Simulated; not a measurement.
## Calculated with an electronic-structure code: CdCuHgO$_{2}$, settings compared

The input file (plane waves):

```yaml
crystal:
  lattice:
    - [3.080542, 1.816764, 0.002263]
    - [3.068774, -1.796538, -0.013559]
    - [0.145105, -0.026485, -6.12644]
  atoms:
    - { symbol: Cd, position: [0.990442, 0.998262, 0.005517] }
    - { symbol: Hg, position: [0.484536, 0.496111, 0.502023] }
    - { symbol: O, position: [0.321766, 0.333866, 0.202852] }
    - { symbol: O, position: [0.64375, 0.677005, 0.791467] }
    - { symbol: Cu, position: [0.682559, 0.901994, 0.308542] }
kpoints:
  mp_grid: { grid: [6, 6, 3], shift: [0.0, 0.5, 0.5] }
magnetization:
  spin_polarized: true
scf:
  occupations: { method: fermi_dirac }
hamiltonian:
  pseudopotentials: { kind: paw }
  xc: pbe
basis:
  ecutwfc: 420
output:
  forces: true
  stress: true
  eigenvalues: true
  write_density: true
  write_potential: true
  elf: true
  volumetric_format: npy
```

The command:

```bash
dft run input.yaml --threads 1 --pin off --max-ram 2560MiB --backend cpu --events-out ev --progress --plain --runs-dir out
```

Origin of the cell: a cell with a point defect, so it need not be a known compound.

The smearing width isn't typed, so it takes its default of 0.1 eV.

Output of this run (shortened):

```
Pseudopotentials: kind: paw
Pseudopotential: Cd, paw, valence charge 20, recommended cutoff 420 eV (normal), Cd.paw
Pseudopotential: Hg, paw, valence charge 20, recommended cutoff 420 eV (normal), Hg.paw
Pseudopotential: O, paw, valence charge 6, recommended cutoff 420 eV (normal), O.paw
Pseudopotential: Cu, paw, valence charge 19, recommended cutoff 420 eV (normal), Cu.paw
Functional definition: PBE
  exchange = pbe_x(kappa = kappa, mu = beta*pi^2/3)
  correlation = pbe_c(beta = beta)
Crystal: 5 atoms, lattice volume = 68.058 Å³
Basis set: ecut = 420 eV, 1305 PW (Γ), exchange–correlation on 48×48×90 points (8 copies of the dense FFT grid, shifted against one another)
Bands: 43, of which v1, the nominal top of the filled ones, is band 36 counted from 1 (35 counted from 0)
Symmetry: 1 space group operations
[… 10 lines left out …]
Initial density: superposition of atomic densities (chi_scale 0.1, normalization cell, long waves kept (reshape's long-wave potential 0.24 eV rms))
Functional: x = pbe(κ = 0.804, μ = 0.219515), c = pbe(β = 0.066725)
SCF iter   1: F=—  HF=-29821.554224 eV  Δρ=4.49e-2  dr2=4.40e0  dr2_m=0.00e0  M=0.000 μB ∫|m|=0.000 μB  defer=6
SCF iter   2: F=—  HF=-29820.837922 eV  Δρ=2.27e-2  dr2=1.26e0  dr2_m=0.00e0  M=0.000 μB ∫|m|=0.000 μB  defer=67
SCF iter   3: F=—  HF=-29819.333215 eV  Δρ=4.47e-2  dr2=6.97e-1  dr2_m=5.92e-1  M=1.682 μB ∫|m|=1.682 μB  defer=67
SCF iter   4: F=—  HF=-29820.469799 eV  Δρ=2.86e-2  dr2=3.20e-1  dr2_m=2.55e-1  M=0.498 μB ∫|m|=0.539 μB  defer=79
SCF iter   5: F=—  HF=-29820.497136 eV  Δρ=1.69e-2  dr2=1.58e-1  dr2_m=1.25e-1  M=0.373 μB ∫|m|=0.410 μB  defer=107
[… 6 lines left out …]
SCF iter  12: F=—  HF=-29820.526284 eV  Δρ=4.06e-4  dr2=5.20e-4  dr2_m=0.00e0  M=0.000 μB ∫|m|=0.000 μB  defer=67
SCF iter  13: F=—  HF=-29820.526232 eV  Δρ=1.43e-4  dr2=9.36e-5  dr2_m=0.00e0  M=0.000 μB ∫|m|=0.000 μB  defer=67
SCF iter  14: F=—  HF=-29820.526221 eV  Δρ=3.65e-5  dr2=8.36e-6  dr2_m=0.00e0  M=0.000 μB ∫|m|=0.000 μB  defer=67
SCF iter  15: F=—  HF=-29820.526220 eV  Δρ=1.46e-5  dr2=2.81e-7  dr2_m=0.00e0  M=0.000 μB ∫|m|=0.000 μB  defer=67
SCF iter  16: F=-29820.526221 eV  HF=-29820.526221 eV  Δρ=6.41e-6  dr2=8.18e-8  dr2_m=0.00e0  M=0.000 μB ∫|m|=0.000 μB
SCF 1 converged in 16 iterations: F = -29820.526221 eV  dr2 = 8.18e-8
SCF converged after 16 iterations
Magnetization: 0.0000 μB (35.5000 up, 35.5000 down)
Absolute magnetization: 0.0000 μB (∫|ρ↑−ρ↓|)
Spin contamination: 0.0000 ħ² per cell (⟨S²⟩ above its minimum at these occupations)
Per-site moments (μB) at R_I (Å): [(0.0, 0.926018), (0.0, 0.859012), (0.0, 0.651024), (0.0, 0.859012), (0.0, 0.651024)]
Free energy (F): -29820.526221 eV
Harris-Foulkes:  -29820.526221 eV  (|F-HF|=4.35e-9)
Internal energy: -29820.463644 eV  (E = F + TS)
E sigma→0 (E₀):  -29820.494932 eV
Entropy (-TS):   -0.062577 eV (-12.515 meV/atom)
Fermi energy:    14.936501 eV
--- Per-component energies (eV) ---
  E_band       = -1157.222868
  E_kinetic    = 1770.115742
  E_local      = -11917.141533  (includes V_loc(G=0)·N_el)
  E_nonlocal   = 602.675884
  E_hartree    = 5345.582900
  E_xc         = -637.293758
  E_vxc        = -792.069778  (∫ρ·V_xc dr)
  E_paw        = -16011.187968  (= ΣΔE_a)
  E_vpaw       = -1511.977699  (= ΣTr[D̂ρ^β])
  E_aug_tail   = 0.006044  (compensation charges beyond the density's cutoff)
  E_ewald      = -8973.220955
  E_smearing   = -0.062577  (= −TS)
  Σ components = -29820.526221   (vs F -29820.526221, Δ=0.00e0)
--- Forces (eV/Å), atoms counted from 1 ---
  atom   1  Cd     1.875962     0.508329     4.412287
  atom   2  Hg    -0.768142    -1.382027    -6.552819
  atom   3  O     -0.287204    -7.887683     5.190113
  atom   4  O      0.155548     0.008041    -1.417821
  atom   5  Cu    -0.976187     8.753280    -1.631796
  max |Σ_I F_I| component: 6.10e-5 eV/Å
--- Stress (GPa, compression-positive) ---
       36.002667     -12.148796       7.159209
      -12.148798      40.656682      -5.242533
        7.159209      -5.242530      45.455327
  P = ⅓ Tr σ = 40.7049 GPa (407.049 kbar)
```

The same input was run again with these changes:

1. `scf.convergence.dr2_threshold` default → 1.0e-06
2. `basis.ecutwfc` 420 → "600 eV"
3. `scf.mixing.preconditioner` default → kerker
4. `scf.initial_density.chi_scale` default → 0.0

```tsv
run	end	SCF iterations	P (GPa)	max force component (eV/Å)	moment (μB)	ΔE(σ→0) (meV/atom)
base	converged	16	40.70	8.753	0.00	0
1	converged	15	40.71	8.754	0.00	0.00
2	converged	16	40.70	8.752	0.00	-4.38
3	converged	16	40.70	8.753	0.00	0.00
4	converged	18	40.71	8.753	0.00	0.00
```

Energies are compared only where functional, datasets, charge and starting cell are the same.

Caveats of the base run: no moments, though an odd count or open d shells may carry them; no spin-orbit coupling, though heavy elements are present; spin is on but no moment was typed; the given cell is far from equilibrium, with atoms too close or a volume far off; the k mesh is coarse if the cell is a metal.

Run 1: the SCF threshold is loose for forces.

The base run took 39 s on 1 thread of Arm Neoverse V2, on a shared host, peak memory 0.47 GiB, from the program's own first density.
